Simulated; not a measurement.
MnF2: single run

Run with:

```bash
dft run input.yaml --threads 1 --pin off --max-ram 2560MiB --backend cpu --events-out ev --progress --plain --runs-dir out
```

input.yaml:

```yaml
crystal:
  lattice:
    - [5.00083302, 0.0, 0.0]
    - [0.0, 5.00083302, 0.0]
    - [0.0, 0.0, 3.28730597]
  atoms:
    - { symbol: Mn, position: [0.0, 0.0, 0.0], spin: 4.3 }
    - { symbol: Mn, position: [0.5, 0.5, 0.5], spin: -4.3 }
    - { symbol: F, position: [0.304, 0.304, 0.0] }
    - { symbol: F, position: [0.696, 0.696, 0.0] }
    - { symbol: F, position: [0.804, 0.196, 0.5] }
    - { symbol: F, position: [0.196, 0.804, 0.5] }
kpoints:
  mp_grid: { grid: [4, 4, 6], shift: [0, 0, 0] }
magnetization:
  spin_polarized: true
scf:
  occupations: { method: cold, width: 0.15 }
hamiltonian:
  pseudopotentials: { kind: paw }
  xc: r2scan
  hubbard:
    projectors: all-electron-ortho-atomic
    sites: [{ species: Mn, l: d, u_eff: 1.67 }]
basis:
  ecutwfc: 500
output:
  forces: true
  stress: true
  eigenvalues: true
```

Origin of the cell: a known structure type with other elements, at an estimated volume, so it need not be a known compound.

Output (shortened):

```
SCF iter   1: F=—  HF=-11073.187526 eV  Δρ=3.63e-1  dr2=3.72e2  dr2_τ=1.76e0  dr2_m=1.32e1  M=0.000 μB ∫|m|=3.520 μB  defer=19
SCF iter   2: F=—  HF=-11050.626445 eV  Δρ=1.12e-1  dr2=8.51e0  dr2_τ=1.44e0  dr2_m=5.65e0  M=0.000 μB ∫|m|=9.721 μB  defer=152  κ⁻¹=1.0e0(r=1)
SCF iter   3: F=—  HF=-11048.597981 eV  Δρ=3.83e-2  dr2=2.52e0  dr2_τ=6.90e-2  dr2_m=1.98e-2  M=0.000 μB ∫|m|=9.732 μB  defer=256  κ⁻¹=1.6e-3(r=2)
SCF iter   4: F=—  HF=-11050.780464 eV  Δρ=1.28e-2  dr2=2.02e-1  dr2_τ=1.56e-2  dr2_m=3.03e-2  M=0.000 μB ∫|m|=9.720 μB  defer=260
SCF iter   5: F=—  HF=-11051.560299 eV  Δρ=8.92e-3  dr2=9.91e-2  dr2_τ=3.55e-3  dr2_m=1.99e-2  M=0.000 μB ∫|m|=9.740 μB  defer=254  κ⁻¹=1.0e0(r=1)
SCF iter   6: F=—  HF=-11052.187013 eV  Δρ=5.16e-3  dr2=3.88e-2  dr2_τ=1.16e-3  dr2_m=8.44e-3  M=0.000 μB ∫|m|=9.760 μB  defer=254  κ⁻¹=1.4e-1(r=2)
SCF iter   7: F=—  HF=-11052.351379 eV  Δρ=1.92e-3  dr2=6.46e-3  dr2_τ=2.70e-4  dr2_m=1.32e-3  M=0.000 μB ∫|m|=9.773 μB  defer=254  κ⁻¹=2.9e-2(r=3)
SCF iter   8: F=—  HF=-11052.350334 eV  Δρ=8.71e-4  dr2=1.13e-3  dr2_τ=6.90e-5  dr2_m=1.83e-4  M=0.000 μB ∫|m|=9.774 μB  defer=254  κ⁻¹=1.5e-3(r=4)
SCF iter   9: F=—  HF=-11052.354396 eV  Δρ=2.56e-4  dr2=7.64e-5  dr2_τ=4.80e-6  dr2_m=2.95e-5  M=0.000 μB ∫|m|=9.772 μB  defer=254  κ⁻¹=8.5e-5(r=5)
SCF iter  10: F=—  HF=-11052.354441 eV  Δρ=1.90e-4  dr2=5.07e-5  dr2_τ=2.52e-6  dr2_m=1.47e-5  M=0.000 μB ∫|m|=9.772 μB  defer=254  κ⁻¹=3.0e-5(r=6)
SCF iter  11: F=—  HF=-11052.354495 eV  Δρ=5.03e-5  dr2=4.68e-6  dr2_τ=2.01e-7  dr2_m=3.45e-7  M=0.000 μB ∫|m|=9.772 μB  defer=254
SCF iter  12: F=—  HF=-11052.354497 eV  S|Δr|=    0.00e0  Δρ=3.50e-5  dr2=2.10e-6  dr2_τ=7.72e-8  dr2_m=3.68e-7  M=0.000 μB ∫|m|=9.772 μB  defer=254  κ⁻¹=1.0e0(r=1)
SCF iter  13: F=—  HF=-11052.354500 eV  S|Δr|=    0.00e0  Δρ=2.14e-5  dr2=5.75e-7  dr2_τ=1.38e-8  dr2_m=2.38e-7  M=0.000 μB ∫|m|=9.771 μB  defer=254  κ⁻¹=1.9e-2(r=2)
SCF iter  14: F=-11052.354501 eV  HF=-11052.354501 eV  S|Δr|=    0.00e0  Δρ=3.19e-6  dr2=4.24e-8  dr2_τ=9.31e-10  dr2_m=7.47e-10  M=0.000 μB ∫|m|=9.771 μB
SCF 1 converged in 14 iterations: F = -11052.354501 eV  dr2 = 4.24e-8
this state was not tested for a lower state beside it, because cold or Methfessel-Paxton smearing, or corrected tetrahedra, fill the levels in a way that the test cannot read (fill_not_monotonic; see scf.lower_state_search)
SCF converged after 14 iterations
Magnetization: 0.0000 μB (29.0000 up, 29.0000 down)
Absolute magnetization: 9.7733 μB (∫|ρ↑−ρ↓|, with the PAW one-centre terms)
Spin contamination: 4.9844 ħ² per cell (⟨S²⟩ above its minimum at these occupations)
Per-site moments (μB) at R_I (Å): [(4.303741, 0.886860), (-4.303741, 0.886860), (-0.026015, 0.886860), (-0.026015, 0.886860), (0.026015, 0.886860), (0.026015, 0.886860)]
Free energy (F): -11052.354501 eV
Harris-Foulkes:  -11052.354501 eV  (|F-HF|=5.00e-8)
Internal energy: -11052.354501 eV  (E = F + TS)
E sigma→0 (E₀):  -11052.354501 eV
Fermi energy:    6.682907 eV
--- Per-component energies (eV) ---
  E_band       = -920.409721
  E_kinetic    = 1426.001226
  E_local      = -7385.703694  (includes V_loc(G=0)·N_el)
  E_nonlocal   = 810.729045
  E_hartree    = 2948.644658
  E_xc         = -527.760212
  E_vxc        = -775.121249  (∫ρ·V_xc dr)
  E_hubbard    = 0.338402  (on-site DFT+U / exact-exchange correction)
  E_vhub       = -7.974879  (the Hubbard potential's part of the band-sum identity)
  E_paw        = -3455.115499  (= ΣΔE_a)
  E_vpaw       = -941.551459  (= ΣTr[D̂ρ^β])
  E_aug_tail   = 0.004320  (compensation charges beyond the density's cutoff)
  E_vtau       = 55.918988  (kinetic-family band-sum trace: ∫τ·v_τ [+ j·A + Jᵃ·Aᵃ] dr)
  E_ewald      = -4868.801093
  E_core_change = -0.691652  (= ΣΔE_core)
  E_smearing   = 0.000000  (= −TS)
  Σ components = -11052.354501   (vs F -11052.354501, Δ=0.00e0)
--- Forces (eV/Å), atoms counted from 1 ---
  atom   1  Mn    -0.000000     0.000000     0.000000
  atom   2  Mn     0.000000     0.000000     0.000000
  atom   3  F      0.017999     0.017999     0.000000
  atom   4  F     -0.017999    -0.017999     0.000000
  atom   5  F      0.017999    -0.017999     0.000000
  atom   6  F     -0.017999     0.017999     0.000000
  max |Σ_I F_I| component: 3.47e-18 eV/Å
--- Stress (GPa, compression-positive) ---
       -3.800245      -0.000000       0.000000
       -0.000000      -3.800245       0.000000
        0.000000       0.000000      -2.371518
  P = ⅓ Tr σ = -3.3240 GPa (-33.240 kbar)
Occupation matrices written to <dir>
```

Caveats: one start, so the magnetic state may not be the lowest.

The run took 17 s of wall time on 1 CPU thread(s) of a shared host, from the program's own first density.
